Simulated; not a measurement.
**Fe, beta-Sn type: geometry optimisation**

All numbers below come from an electronic-structure code, DFT, revPBE, plane waves (420 eV) with PAW, scalar-relativistic. The PAW files were generated under PBE, with cores re-solved for the functional.

k-point mesh 14×14×10, Fermi-Dirac smearing 0.1 eV, no spin polarisation. Cell and atoms relax.

Starting structure:

```cif
data_structure
_symmetry_space_group_name_H-M 'P 1'
_symmetry_Int_Tables_number 1
_cell_length_a 3.4042
_cell_length_b 3.4042
_cell_length_c 3.4042
_cell_angle_alpha 97.454
_cell_angle_beta 97.454
_cell_angle_gamma 137.779
_cell_volume 24.73
loop_
_atom_site_label
_atom_site_type_symbol
_atom_site_fract_x
_atom_site_fract_y
_atom_site_fract_z
_atom_site_occupancy
Fe1 Fe 0.00000 0.00000 0.00000 1
Fe2 Fe 0.75000 0.25000 0.50000 1
```

**Question.** The pressure at the start is -13.6 GPa. By how much does the volume change?

**Answer.** From 12.37 to 10.63 Å³ per atom, -14.1 %. The final cell has a = 2.443 Å, b = 4.303 Å, c = 8.088 Å.

The cell has left the beta-Sn structure type; it ends in Fddd.

**Question.** How much energy does the relaxation gain?

**Answer.** 561.3 meV per atom.

Path of the relaxation (the plane waves are chosen anew near the end, which can shift the energy a little):

| step | E − E(final) (meV/atom) | V (Å³/atom) | P (GPa) | max force (eV/Å) |
| --- | --- | --- | --- | --- |
| 0 | 561.29 | 12.366 | -13.64 | 0.001 |
| 1 | 520.58 | 11.795 | -5.69 | 0.000 |
| 2 | 506.11 | 11.343 | 2.61 | 0.001 |
| 3 | 503.05 | 11.447 | 0.82 | 0.000 |
| 4 | 497.47 | 11.521 | -0.52 | 0.001 |
| 5 | 466.51 | 11.625 | -3.24 | 0.006 |
| 6 | 403.00 | 11.523 | -3.94 | 0.007 |
| 7 | 297.05 | 11.162 | -1.85 | 0.000 |
| 8 | 166.35 | 10.694 | 1.73 | 0.015 |
| 9 | 99.15 | 10.532 | -1.30 | 0.004 |
| 10 | 88.39 | 10.364 | -1.10 | 0.006 |
| 11 | 84.79 | 10.387 | 0.09 | 0.000 |
| 12 | 84.78 | 10.392 | -0.01 | 0.000 |
| 13 | 84.78 | 10.392 | 0.02 | 0.000 |
| 14 | 25.99 | 10.392 | 7.21 | 0.000 |
| 15 | 5.65 | 10.496 | 3.63 | 0.001 |
| 16 | 0.40 | 10.652 | -0.59 | 0.000 |
| 17 | 0.25 | 10.619 | 0.17 | 0.000 |
| 18 | 0.25 | 10.626 | 0.00 | 0.000 |
| 19 | 0.00 | 10.626 | 0.05 | 0.000 |
| 20 | 0.00 | 10.627 | 0.00 | 0.000 |
| 21 | 0.00 | 10.627 | 0.00 | 0.000 |

The k-point mesh keeps fewer symmetry operations than the starting structure has, so the cell can leave it.

Spin polarisation is off here; a magnetic state may lie lower.

The revPBE relaxation behind this (2 atoms in its input) took 3.3 min on 2 threads (processor not recorded). The program was a development build.
